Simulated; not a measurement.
## Relaxing iridium (omega (AlB2-type))

All numbers below come from an electronic-structure code, DFT, revPBE, plane waves (420 eV) with PAW, scalar-relativistic. (PAW data from PBE, frozen cores regenerated.)

k-point mesh 9×9×12, Fermi-Dirac smearing 0.1 eV, no spin polarisation. Cell and atoms relax.

Starting structure:

```xyz
3
Lattice="4.3081 0.0000 0.0000 -2.1541 3.7309 0.0000 0.0000 0.0000 2.6409" Properties=species:S:1:pos:R:3 pbc="T T T"
Ir    0.0000    0.0000    0.0000
Ir    0.0000    2.4873    1.3204
Ir    2.1541    1.2436    1.3204
```

**Question.** The pressure at the start is 23.9 GPa. By how much does the volume change?

**Answer.** From 14.15 to 15.11 Å³ per atom, 6.8 %. The final cell has a = 4.392 Å, c = 2.713 Å (c/a = 0.618).

**Question.** How much energy does the relaxation gain?

**Answer.** 67.2 meV per atom.

The revPBE relaxation behind this (3 atoms in its input) needed 24 s of wall time on 2 threads (processor not recorded). The program was a development build.
